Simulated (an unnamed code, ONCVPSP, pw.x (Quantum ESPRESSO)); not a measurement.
What a changed setting does to a pw.x run (bcc Mg)

Potential: optimised norm-conserving Vanderbilt (ONCV), ONCVPSP 4.0.1.1 (patched build), PBE; core [Ne], reference 3s2; waves: 3s: rc 2.60 bohr, ncon 5, nbas 8, qcut 3.1 1/bohr, 1 projector; p scattering state at 0.37 Ha: rc 2.60 bohr, ncon 4, nbas 7, qcut 3.1 1/bohr, 2 projectors, debl 0.3 Ha; d scattering state at 0.17 Ha: rc 2.60 bohr, ncon 3, nbas 7, qcut 3.5 1/bohr, local; local part: the d channel; core correction: polynomial model core, fcfact 0.66. In the p channel the program set the typed energies aside and used 0.050, 0.350 Ha.

The reference run (k-mesh 13³, cutoffs 50/200 Ry, Fermi–Dirac 0.01 Ry, mixing_beta 0.4, conv_thr 1e-9, no spin) gives 0.14 GPa at 22.870 Å³/atom, where all-electron LAPW gives 0.19 GPa. This run, with its own iteration cap, changes mixing_beta to 1.3, a wrong or extreme entry chosen on purpose.

```
&control
  calculation='scf', prefix='x', pseudo_dir='./', outdir='./tmp', tstress=.true., disk_io='none'
/
&system
  ibrav=0, nat=1, ntyp=1, ecutwfc=50, ecutrho=200, nbnd=8,
  occupations='smearing', smearing='fd', degauss=0.01
/
&electrons
  conv_thr=1e-09, mixing_beta=1.3, electron_maxstep=70
/
ATOMIC_SPECIES
Mg 1.0 Mg.UPF
CELL_PARAMETERS angstrom
  -1.78814222 1.78814222 1.78814222
  1.78814222 -1.78814222 1.78814222
  1.78814222 1.78814222 -1.78814222
ATOMIC_POSITIONS crystal
Mg 0.0000 0.0000 0.0000
K_POINTS automatic
13 13 13 0 0 0
```

```bash
pw.x < Mg.scf.in > Mg.scf.out
```

**Question.** How does the run end?

**Answer.** It converges in 5 iterations; the free energy moves by +0.0 meV/atom and the pressure by +0.00 GPa. The result is that of the reference run.

```
Message from routine setup:
     using ibrav=0 with symmetry is DISCOURAGED, use correct ibrav instead
     lattice parameter (alat)  =       5.8528  a.u.
     unit-cell volume          =     154.3344 (a.u.)^3
     number of electrons       =         2.00
     number of Kohn-Sham states=            8
     kinetic-energy cutoff     =      50.0000  Ry
     charge density cutoff     =     200.0000  Ry
     scf convergence threshold =      1.0E-09
     Exchange-correlation= PBE
     number of k points=    84  Fermi-Dirac smearing, width (Ry)=  0.0100
     iteration #  1     ecut=    50.00 Ry     beta= 1.30
     negative rho (up, down):  1.128E-06 0.000E+00
     total energy              =      -3.34470161 Ry
     estimated scf accuracy    <       0.00395013 Ry
     iteration #  2     ecut=    50.00 Ry     beta= 1.30
     total energy              =      -3.34463441 Ry
     estimated scf accuracy    <       0.00046937 Ry
     iteration #  3     ecut=    50.00 Ry     beta= 1.30
     total energy              =      -3.34464211 Ry
     estimated scf accuracy    <       0.00000003 Ry
     iteration #  4     ecut=    50.00 Ry     beta= 1.30
     total energy              =      -3.34464214 Ry
     estimated scf accuracy    <          1.6E-09 Ry
     iteration #  5     ecut=    50.00 Ry     beta= 1.30
     the Fermi energy is     3.6837 ev
!    total energy              =      -3.34464214 Ry
     estimated scf accuracy    <          8.4E-11 Ry
     smearing contrib. (-TS)   =      -0.00215480 Ry
     The total energy is F=E-TS. E is the sum of the following terms:
     one-electron contribution =       1.29964394 Ry
     hartree contribution      =       0.00390634 Ry
     xc contribution           =      -2.49207090 Ry
     ewald contribution        =      -2.15396673 Ry
     convergence has been achieved in   5 iterations
          total   stress  (Ry/bohr**3)                   (kbar)     P=        1.44
     Message from routine punch:
     Nothing written, as per user request (disk_io='none')
```

The run took about 11 s on one core of a shared host (Neoverse-N1, 64 threads, 124 GiB, load 54).

Quantum ESPRESSO was version 7.5.
